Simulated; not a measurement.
# SrCuO2: the cost of one run

Program: an electronic-structure code. Level of theory: DFT PBE+U (U_eff = 4 eV on Cu 3d), scalar-relativistic, plane waves, PAW. These are calculated values, not measurements.

These runs use a low cutoff (300 eV) and a coarse mesh on purpose, to show what cheap settings give: their numbers aren't properties of the material.

**1. Starting point**

It takes space group Cmcm (No. 63, orthorhombic). The conventional cell has a = 3.565 Å, b = 16.326 Å, c = 3.921 Å, α = 90.00°, β = 90.00°, γ = 90.00°. Around Sr (site symmetry m2m) lie 7 O at 2.50 to 2.65 Å. Cu (site symmetry m2m) is surrounded by 4 O at 1.89 to 1.96 Å. O (site symmetry m2m) has 3 Cu at 1.89 to 1.96 Å and 2 Sr at 2.57 Å as nearest neighbours. Around O (site symmetry m2m) lie 1 Cu at 1.91 Å and 5 Sr at 2.50 to 2.65 Å.

Structure file:

```
Sr Cu O
1.0
     1.78250   -8.16300    0.00000
     1.78250    8.16300    0.00000
     0.00000    0.00000    3.92100
Sr Cu O
2 2 4
Direct
  0.66860 0.33140 0.25000
  0.33140 0.66860 0.75000
  0.93900 0.06100 0.25000
  0.06100 0.93900 0.75000
  0.05500 0.94500 0.25000
  0.94500 0.05500 0.75000
  0.82200 0.17800 0.25000
  0.17800 0.82200 0.75000
```

The moments start at Cu 1.00 μB.

**2. First run, at the start cell**

input.yaml

```yaml
crystal:
  lattice:
    - [1.7825, -8.162995, 0.0]
    - [1.7825, 8.162995, 0.0]
    - [0.0, 0.0, 3.921]
  atoms:
    - { symbol: Sr, position: [0.6686, 0.3314, 0.25] }
    - { symbol: Sr, position: [0.3314, 0.6686, 0.75] }
    - { symbol: Cu, position: [0.939, 0.061, 0.25], spin: 1.0 }
    - { symbol: Cu, position: [0.061, 0.939, 0.75], spin: 1.0 }
    - { symbol: O, position: [0.055, 0.945, 0.25] }
    - { symbol: O, position: [0.945, 0.055, 0.75] }
    - { symbol: O, position: [0.822, 0.178, 0.25] }
    - { symbol: O, position: [0.178, 0.822, 0.75] }
basis:
  ecutwfc: 300
  ecutrho_ratio: 4
kpoints:
  mp_grid: { grid: [4, 4, 4] }
hamiltonian:
  xc: pbe
  hubbard: { sites: [{ species: Cu, l: d, u_eff: 4.0 }] }
scf:
  occupations: { method: gaussian, width: 0.05 }
output:
  forces: true
  stress: true
  eigenvalues: true
  populations: true
  hubbard: { sites: [{ species: Cu, l: d }] }
magnetization:
  spin_polarized: true
```

Command:

```sh
> dft run input.yaml --threads 4 --pin off --max-ram 10240MiB --backend cpu --events-out ev --progress --plain --runs-dir out
```

Q: Estimate wall time and peak memory on 4 threads of Arm Neoverse V2, shared host.

About 4.6 s, with a peak of 0.51 GiB.
